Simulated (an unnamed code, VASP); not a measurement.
InP in VASP and in the unnamed code

```
In P
1.0
     0.00738    2.95379    2.95379
     2.95379    0.00738    2.95379
     2.96117    2.96117    0.00000
In P
1 1
Direct
  0.00045 0.00045 0.99955
  0.24955 0.24955 0.25045
```

Change from the starting cell: shear_xy strain +0.5%.

Alike in both runs: task single point; functional PBE; k mesh 8 × 8 × 8; occupations fermi-dirac, width 0.02 eV; no spin polarisation.

|  | VASP | unnamed code |
| --- | --- | --- |
| version | VASP 6.6.1 | unnamed code |
| potentials or method | VASP PAW PBE potentials, release 64 (In_d, P) | plane waves, PAW |
| plane-wave cutoff (eV) | 520 | 420 |
| valence electrons in the cell | 18 | 18 |

|  | VASP | unnamed code | unnamed code less VASP |
| --- | --- | --- | --- |
| pressure (GPa) | 1.6 | 1.7 | +0.06 |
| largest component of the traceless stress (GPa) | 0.21 | 0.20 | -0.001 |

The functional is the same, so the differences come from potentials, cutoffs and numerics.

Run times:

- unnamed code: 5.2 s of wall time on 4 threads of an Intel Xeon at 2.5 GHz (Skylake/Cascade Lake), started by `dft run input.yaml --threads 4 --pin off --max-ram 4608MiB --backend cpu --events-out ev --progress --plain --runs-dir out`.

Each run was timed once on a host shared with other jobs, which can slow it. A run may also have computed things that aren't shown. The unnamed code was a development build. These times show the scale of the cost.
